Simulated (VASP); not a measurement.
# Zn2TeS (P-4m2) in VASP: single point with PBE

Aim: the single point of Zn2TeS with PBE.

Program: VASP 6.6.1. These are calculated values, not measurements. Logs are shortened: lines on timing, memory, paths and dates and some standing lists are left out, and cuts for length are marked.

**1. The crystal as given**

It takes space group P-4m2 (No. 115, tetragonal). The conventional cell has a = 4.082 Å, b = 4.082 Å, c = 5.724 Å, α = 90.00°, β = 90.00°, γ = 90.00°. S (site symmetry -4m2) is surrounded by 4 Zn at 2.39 Å. Zn (site symmetry 2mm) is surrounded by 2 S at 2.39 Å and 2 Te at 2.60 Å. Te (site symmetry -4m2) has 4 Zn at 2.60 Å as nearest neighbours.

The cell was built by a generator and needn't be a form met in nature.

**2. Single point, PBE, non-collinear spin, zero start, spin-orbit coupling**

INCAR reads:

```
SYSTEM = Zn2TeS
PREC = Accurate ; ENCUT = 520
EDIFF = 1E-7 ; ISMEAR = -1
SIGMA = 0.02 ; LREAL = .False.
LASPH = .True. ; NELM = 150
ALGO = Normal ; ISIF = 2
LWAVE = .False. ; LCHARG = .False.
MAGMOM = 0 0 0 0 0 0 0 0 0 0 0 0 ; LORBIT = 11
LSORBIT = .True. ; GGA_COMPAT = .False.
LORBMOM = .True. ; GGA = PE
NBANDS = 50
```

KPOINTS reads:

```
regular mesh
0
Gamma
  6 6 4
  0 0 0
```

POSCAR reads:

```
Zn2TeS
1.0
    4.0824694025      0.0000000000      0.0000000000
    0.0000000000      4.0824694025      0.0000000000
    0.0000000000      0.0000000000      5.7243019652
S Zn Te
1 2 1
Direct
    0.0000000000      0.0000000000      0.0000000000
    0.0000000000      0.5000000000      0.7813421489
    0.5000000000      0.0000000000      0.2186578511
    0.5000000000      0.5000000000      0.5000000000
```

Potentials or basis: VASP PAW PBE potentials, release 64 (S, Zn, Te).

Launch:

```bash
$ cat potpaw_PBE.64/S/POTCAR potpaw_PBE.64/Zn/POTCAR potpaw_PBE.64/Te/POTCAR > POTCAR
$ mpirun -np 1 vasp_ncl > vasp.out
```

OUTCAR:

```text
SYSTEM = Zn2TeS
   PREC = Accurate
   ENCUT = 520
   EDIFF = 1E-7
   ISMEAR = -1
   LREAL = .False.
   LASPH = .True.
   NELM = 150
   ISIF = 2
   LORBIT = 11
   LSORBIT = .True.
   GGA = PE

 ion  position               nearest neighbor table
   1  0.000  0.000  0.000-   2 2.39   3 2.39   2 2.39   3 2.39
   2  0.000  0.500  0.781-   1 2.39   1 2.39   4 2.60   4 2.60
   3  0.500  0.000  0.219-   1 2.39   1 2.39   4 2.60   4 2.60
   4  0.500  0.500  0.500-   2 2.60   3 2.60   3 2.60   2 2.60

  LATTYP: Found a simple tetragonal cell.
 ALAT       =     4.0824694025
 C/A-ratio  =     1.4021665323

  Lattice vectors:

 A1 = (   4.0824694025,   0.0000000000,   0.0000000000)
 A2 = (   0.0000000000,   4.0824694025,   0.0000000000)
 A3 = (   0.0000000000,   0.0000000000,   5.7243019652)

Analysis of symmetry for initial positions (statically):
=====================================================================
 Subroutine PRICEL returns:
 Original cell was already a primitive cell.

 Routine SETGRP: Setting up the symmetry group for a
 simple tetragonal supercell.

 Subroutine GETGRP returns: Found  8 space group operations
 (whereof  8 operations were pure point group operations)
 out of a pool of 16 trial point group operations.

The static configuration has the point symmetry D_2d.

Analysis of symmetry for dynamics (positions and initial velocities):
=====================================================================
 Subroutine PRICEL returns:
 Original cell was already a primitive cell.

 Routine SETGRP: Setting up the symmetry group for a
 simple tetragonal supercell.

 Subroutine GETGRP returns: Found  8 space group operations
 (whereof  8 operations were pure point group operations)
 out of a pool of 16 trial point group operations.

The dynamic configuration has the point symmetry D_2d.

Analysis of structural, dynamic, and magnetic symmetry:
=====================================================================
 Subroutine PRICEL returns:
 Original cell was already a primitive cell.

 Routine SETGRP: Setting up the symmetry group for a
 simple tetragonal supercell.

 Subroutine GETGRP returns: Found  8 space group operations
 (whereof  8 operations were pure point group operations)
 out of a pool of 16 trial point group operations.

The overall configuration has the point symmetry D_2d.

 Subroutine INISYM returns: Found  8 space group operations
 (whereof  8 operations are pure point group operations),
 and found     1 'primitive' translations

----------------------------------------------------------------------------------------

                                     Primitive cell

  volume of cell :      95.4044

  direct lattice vectors                    reciprocal lattice vectors
     4.082469403  0.000000000  0.000000000     0.244949784  0.000000000  0.000000000
     0.000000000  4.082469403  0.000000000     0.000000000  0.244949784  0.000000000
     0.000000000  0.000000000  5.724301965     0.000000000  0.000000000  0.174693789

  length of vectors
     4.082469403  4.082469403  5.724301965     0.244949784  0.244949784  0.174693789

  position of ions in fractional coordinates (direct lattice)
     0.000000000  0.000000000  0.000000000
     0.000000000  0.500000000  0.781342149
     0.500000000  0.000000000  0.218657851
     0.500000000  0.500000000  0.500000000

  ion indices of the primitive-cell ions
   primitive index   ion index
                 1           1
                 2           2
                 3           3
                 4           4

----------------------------------------------------------------------------------------

 KPOINTS: regular mesh

Automatic generation of k-mesh.
 Grid dimensions read from file:
 generate k-points for:    6    6    4

 Generating k-lattice:

[... 106 lines left out ...]
  ext. energy  EPLUGINS =         0.00000000
  ---------------------------------------------------
  free energy    TOTEN  =       -11.86566255 eV

  energy without entropy =      -11.86566255  energy(sigma->0) =      -11.86566255

 E-fermi :   3.6298     XC(G=0):  -9.2854

 val. band max:        3.2515946352   @ k =   0.0000   0.0000   0.0000
 cond. band min:       3.9989541907   @ k =   0.0000   0.0000   0.0000
 fundamental gap:      0.7473595555
 Fermi energy:         3.6298354188

 k-point     1 :       0.0000    0.0000    0.0000
  band No.  band energies     occupation
      1     -10.1204      1.00000
      2     -10.1204      1.00000
      3      -8.0150      1.00000
      4      -8.0150      1.00000
      5      -4.0155      1.00000
      6      -4.0155      1.00000
[... 1213 lines left out ...]
     47      10.7360      0.00000
     48      10.7369      0.00000

 [... further k-points ...]

 [bands above 48 left out]

------------------------ aborting loop because EDIFF is reached ----------------------------------------

  FORCE on cell =-STRESS in cart. coord.  units (eV):
  Direction    XX          YY          ZZ          XY          YZ          ZX
  --------------------------------------------------------------------------------------
  -------------------------------------------------------------------------------------
  Total        1.1400147      1.1400147      1.1719055      0.0000000      0.0000000      0.0000000
  in kB       19.1448792     19.1448792     19.6804381      0.0000000      0.0000000      0.0000000
  external PRESSURE =      19.3233988 kB  Pullay stress =       0.0000000 kB

 VOLUME and BASIS-vectors are now :
 -----------------------------------------------------------------------------
  energy-cutoff  :      520.00
  volume of cell :       95.40
      direct lattice vectors                 reciprocal lattice vectors
     4.082469403  0.000000000  0.000000000     0.244949784  0.000000000  0.000000000
     0.000000000  4.082469403  0.000000000     0.000000000  0.244949784  0.000000000
     0.000000000  0.000000000  5.724301965     0.000000000  0.000000000  0.174693789

 POSITION                                       TOTAL-FORCE (eV/Angst)
 -----------------------------------------------------------------------------------
      0.00000      0.00000      0.00000         0.000000     -0.000000      0.000000
      0.00000      2.04123      4.47264         0.000000      0.000000      0.018755
      2.04123      0.00000      1.25166         0.000000     -0.000000     -0.018755
      2.04123      2.04123      2.86215        -0.000000      0.000000      0.000000
 -----------------------------------------------------------------------------------
    total drift:                                0.000000     -0.000000      0.000000

  FREE ENERGIE OF THE ION-ELECTRON SYSTEM (eV)
  ---------------------------------------------------
  free  energy   TOTEN  =       -11.8656625538 eV

  energy  without entropy=      -11.8656625537  energy(sigma->0) =      -11.86566255

 orbital moment (x)

 # of ion     p       d       tot
 ----------------------------------------
  1         0.000   0.000   0.000
  2         0.000  -0.000  -0.000
  3         0.000  -0.000  -0.000
  4         0.000  -0.000  -0.000
 ----------------------------------------
            0.000  -0.000  -0.000

 orbital moment (y)

 # of ion     p       d       tot
 ----------------------------------------
  1        -0.000   0.000  -0.000
  2        -0.000   0.000   0.000
  3        -0.000  -0.000  -0.000
  4        -0.000   0.000  -0.000
 ----------------------------------------
           -0.000   0.000   0.000

 orbital moment (z)

 # of ion     p       d       tot
 ----------------------------------------
  1         0.000   0.000   0.000
  2         0.000   0.000   0.000
  3         0.000   0.000   0.000
  4         0.000   0.000   0.000
 ----------------------------------------
            0.000   0.000   0.000

 Spin-Orbit-Coupling matrix elements

 Ion:    1  E_soc:     -0.0019504
 l=   1
     0.0000000    -0.0003308    -0.0003137
    -0.0003308     0.0000000    -0.0003308
    -0.0003137    -0.0003308     0.0000000
 l=   2
     0.0000000     0.0000000     0.0000000     0.0000000     0.0000000
     0.0000000     0.0000000     0.0000000     0.0000000     0.0000000
     0.0000000     0.0000000     0.0000000     0.0000000     0.0000000
     0.0000000     0.0000000     0.0000000     0.0000000     0.0000000
     0.0000000     0.0000000     0.0000000     0.0000000     0.0000000
 l=   3
     0.0000000     0.0000000     0.0000000     0.0000000     0.0000000     0.0000000     0.0000000
     0.0000000     0.0000000     0.0000000     0.0000000     0.0000000     0.0000000     0.0000000
     0.0000000     0.0000000     0.0000000     0.0000000     0.0000000     0.0000000     0.0000000
     0.0000000     0.0000000     0.0000000     0.0000000     0.0000000     0.0000000     0.0000000
[... 49 lines left out ...]
 l=   2
     0.0000000    -0.0000125     0.0000000    -0.0000125    -0.0000666
    -0.0000125     0.0000000    -0.0000447    -0.0000490    -0.0000426
     0.0000000    -0.0000447     0.0000000    -0.0000447     0.0000000
    -0.0000125    -0.0000490    -0.0000447     0.0000000    -0.0000426
    -0.0000666    -0.0000426     0.0000000    -0.0000426     0.0000000
 l=   3
     0.0000000     0.0000000     0.0000000     0.0000000     0.0000000     0.0000000     0.0000000
     0.0000000     0.0000000     0.0000000     0.0000000     0.0000000     0.0000000     0.0000000
     0.0000000     0.0000000     0.0000000     0.0000000     0.0000000     0.0000000     0.0000000
     0.0000000     0.0000000     0.0000000     0.0000000     0.0000000     0.0000000     0.0000000
     0.0000000     0.0000000     0.0000000     0.0000000     0.0000000     0.0000000     0.0000000
     0.0000000     0.0000000     0.0000000     0.0000000     0.0000000     0.0000000     0.0000000
     0.0000000     0.0000000     0.0000000     0.0000000     0.0000000     0.0000000     0.0000000

 total charge

# of ion       s       p       d       tot
------------------------------------------
    1        1.321   2.393   0.000   3.714
    2        0.534   0.442   9.778  10.754
    3        0.534   0.442   9.778  10.754
    4        1.342   2.120   0.030   3.493
--------------------------------------------------
tot          3.730   5.398  19.586  28.714

 magnetization (x)

# of ion       s       p       d       tot
------------------------------------------
    1        0.000   0.000   0.000   0.000
    2        0.000   0.000   0.000   0.000
    3        0.000   0.000   0.000   0.000
    4        0.000   0.000   0.000   0.000
--------------------------------------------------
tot          0.000   0.000   0.000   0.000

 magnetization (y)

# of ion       s       p       d       tot
------------------------------------------
    1        0.000  -0.000   0.000  -0.000
    2        0.000  -0.000   0.000  -0.000
    3        0.000   0.000  -0.000   0.000
    4        0.000   0.000   0.000   0.000
--------------------------------------------------
tot          0.000  -0.000   0.000  -0.000

 magnetization (z)

# of ion       s       p       d       tot
------------------------------------------
    1        0.000  -0.000   0.000  -0.000
    2        0.000  -0.000   0.000  -0.000
    3        0.000  -0.000   0.000  -0.000
    4       -0.000  -0.000  -0.000  -0.000
--------------------------------------------------
tot         -0.000  -0.000  -0.000  -0.000
```

It took 5.6 min on 1 thread of Intel Xeon Platinum 8259CL at 2.50GHz (Skylake/Cascade Lake), shared host; peak memory 0.53 GiB.

What came out:

```yaml
Free_energy: -11.8657 eV
Pressure: 1.9 GPa
Largest_force: 0.019 eV/Å
Net_moment: 0.00 μB per cell
Valence_electrons_inside_the_program's_atomic_spheres: S 3.71; Zn 10.75; Te 3.49
```

Forces in eV/Å, atoms in the order of the input:
```
S    0.000  0.000  0.000
Zn   0.000  0.000  0.019
Zn   0.000  0.000 -0.019
Te   0.000  0.000  0.000
```

Moments on the atoms (μB; x, y, z):
```
S   0.00 0.00 0.00
Zn  0.00 0.00 0.00
Zn  0.00 0.00 0.00
Te  0.00 0.00 0.00
```
